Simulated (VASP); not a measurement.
## LuTe: single point with PBE

Crystal: LuTe.

```
CELL_PARAMETERS angstrom
0.00000 3.02260 3.02260
3.02260 0.00000 3.02260
3.02260 3.02260 0.00000
ATOMIC_POSITIONS crystal
Lu 0.50000 0.50000 0.50000
Te 0.00000 0.00000 0.00000
```

The cell comes from a database or a generator and needn't be the stable form of this composition.

```yaml
Program: VASP 6.6.1
Task: single point
Functional: PBE
Potentials_or_basis: VASP PAW PBE potentials, release 64 (Lu, Te)
Cutoff: 520 eV
k_mesh: 14 × 14 × 14
Occupations: gaussian, width 0.15 eV
Spin: no spin polarisation
Dipole_correction: no
Further_INCAR_settings: ALGO = Fast; EDIFF = 1e-06; NBANDS = 22
```

```yaml
Pressure: 0.5 GPa
Band_gap_on_the_k_mesh: none (metal or under the smearing width)
```

Levels at points of the mesh, in eV from the Fermi level:
```csv
k point,band 12,band 13,band 14,band 15,band 16,band 17,band 18,band 19,band 20,band 21
"(0.00, 0.00, 0.00)",-6.36,-2.26,-2.26,-2.26,-0.22,-0.22,-0.22,0.46,0.46,0.77
"(0.50, 0.00, 0.00)",-6.36,-6.36,-4.29,-4.29,1.39,1.84,2.01,2.01,4.23,4.23
"(0.50, 0.50, 0.00)",-6.36,-5.62,-3.59,-3.59,-1.98,0.02,1.45,2.88,2.88,3.68
```

Run time: 120 s on 1 thread of AMD EPYC 9R45 96-Core Processor (Zen 5) (shared host), peak memory 0.26 GiB.

The run has no spin-orbit coupling, so splittings on Lu, Te are missing.
